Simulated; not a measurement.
Relaxing cadmium (simple cubic)

All numbers below come from DFT, revPBE, plane waves (420 eV) with PAW, scalar-relativistic. The PAW files were generated under PBE, with cores re-solved for the functional.

k-point mesh 11×11×11, Fermi-Dirac smearing 0.1 eV, no spin polarisation. Cell and atoms relax.

Starting structure:

```cif
data_structure
_symmetry_space_group_name_H-M 'P 1'
_symmetry_Int_Tables_number 1
_cell_length_a 2.8567
_cell_length_b 2.8567
_cell_length_c 2.8567
_cell_angle_alpha 90.000
_cell_angle_beta 90.000
_cell_angle_gamma 90.000
_cell_volume 23.31
loop_
_atom_site_label
_atom_site_type_symbol
_atom_site_fract_x
_atom_site_fract_y
_atom_site_fract_z
_atom_site_occupancy
Cd1 Cd 0.00000 0.00000 0.00000 1
```

What cell does the relaxation end in?

Pm-3m with a = 3.044 Å; 28.21 Å³ per atom against 23.31 at the start (21.0 %).

How much energy does the relaxation gain?

101.8 meV per atom.

Path of the relaxation (the plane waves are chosen anew near the end, which can shift the energy a little):

| step | E − E(final) (meV/atom) | V (Å³/atom) | P (GPa) | max force (eV/Å) |
| --- | --- | --- | --- | --- |
| 0 | 101.84 | 23.312 | 8.28 | 0.000 |
| 1 | 6.33 | 26.890 | 1.38 | 0.000 |
| 2 | 1.83 | 27.742 | 0.44 | 0.000 |
| 3 | 1.33 | 28.208 | 0.00 | 0.000 |
| 4 | 0.00 | 28.208 | 0.02 | 0.000 |

The revPBE relaxation behind this took 2.9 s on 2 threads (processor not recorded). The program was a development build.
